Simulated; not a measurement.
**ReO3-type GdBr₃**

Level of theory: DFT, PBE+U (U_eff = 6 eV on Gd 4f), scalar-relativistic, collinear spin; plane waves to 420 eV with PAW datasets, Γ-centred 4×4×4 mesh, 0.05 eV Gaussian smearing; PAW files: the program's generated set soft_2.

```xyz
4
Lattice="5.6616 0.0000 0.0000 0.0000 5.6616 0.0000 0.0000 0.0000 5.6616" Properties=species:S:1:pos:R:3 pbc="T T T"
Gd    0.0000    0.0000    0.0000
Br    2.8308    0.0000    0.0000
Br    0.0000    0.0000    2.8308
Br    0.0000    2.8308    0.0000
```

The start was a prototype's sites filled with these elements. The Crystallography Open Database lists the compound in space group C2/m, so this is a trial structure. The ideal cubic cell shuts out tilts of the octahedra, which such structures often take.

Magnetic state: ferromagnetic, site spin moments Gd 6.99 μB.

Cell and atoms are those of this level's equilibrium.

Elastic constants come from the stress of slightly strained cells with relaxed atoms, in GPa, Voigt order xx, yy, zz, yz, xz, xy in the Cartesian frame of the vectors above.

```
74.41  5.30  5.30  0.00  0.00  0.00
 5.30 74.41  5.30  0.00  0.00  0.00
 5.30  5.30 74.41  0.00  0.00  0.00
 0.00  0.00  0.00  5.84  0.00  0.00
 0.00  0.00  0.00  0.00  5.84  0.00
 0.00  0.00  0.00  0.00  0.00  5.84
```

Question: Work out the Voigt, Reuss and Hill moduli.

Answer: Voigt: K = (C11 + C22 + C33 + 2(C12 + C13 + C23))/9 = 28 GPa, G = (C11 + C22 + C33 − C12 − C13 − C23 + 3(C44 + C55 + C66))/15 = 17.3 GPa. Reuss, from the compliances S = C⁻¹: K = 28 GPa, G = 8.7 GPa. Hill means: K = 28 GPa, G = 13.0 GPa.

Question: And Young's modulus, Poisson's ratio, Pugh's ratio and the anisotropy?

Answer: E = 9KG/(3K + G) = 34 GPa, ν = (3K − 2G)/(6K + 2G) = 0.30, K/G = 2.17 (over the 1.75 that Pugh's rule, made for metals, takes as the line between brittle and ductile), universal anisotropy index 5G_V/G_R + K_V/K_R − 6 = 4.9. The eigenvalues of C are 5.8, 5.8, 5.8, 69, 69, 85 GPa, all positive.

Question: What sound velocities and Debye temperature follow for a polycrystal?

Answer: With a density of 3.632 g/cm³ (mean mass 99.2 u, 45.37 Å³/atom), K = 28.34 and G = 13.04 GPa from the unrounded constants, v_l = √((K + 4G/3)/ρ) = 3550 m/s and v_t = √(G/ρ) = 1890 m/s. The mean [(1/v_l³ + 2/v_t³)/3]^(−1/3) is 2120 m/s, and θ_D = (ħ/k_B)(6π²/V)^(1/3) v_m ≈ 180 K, with V the volume an atom. This is the low-temperature, elastic estimate.

For a cubic crystal three numbers say it all: C11 = 74.4, C12 = 5.3, C44 = 5.8 GPa. K = (C11 + 2C12)/3 = 28.3 GPa. The two shear moduli are C44 and C′ = (C11 − C12)/2 = 34.6 GPa, so Zener's ratio C44/C′ is 0.17: the crystal is stiffest along ⟨100⟩ and softest along ⟨111⟩. The Cauchy pressure C12 − C44 is -0.5 GPa; pair forces would make it zero if every atom sat on a centre of inversion, as here.

The equation of state, an independent route, gives B0 = 28 GPa, against 28 GPa here.

It ran for 29 s on 2 threads of Arm Neoverse V2, with other jobs on the host, peak memory 0.63 GiB.

No spin–orbit coupling, a notable omission for heavy elements. Site moments are of spin, integrated over atomic spheres. The moments were started parallel, and the real magnetic order may be another.
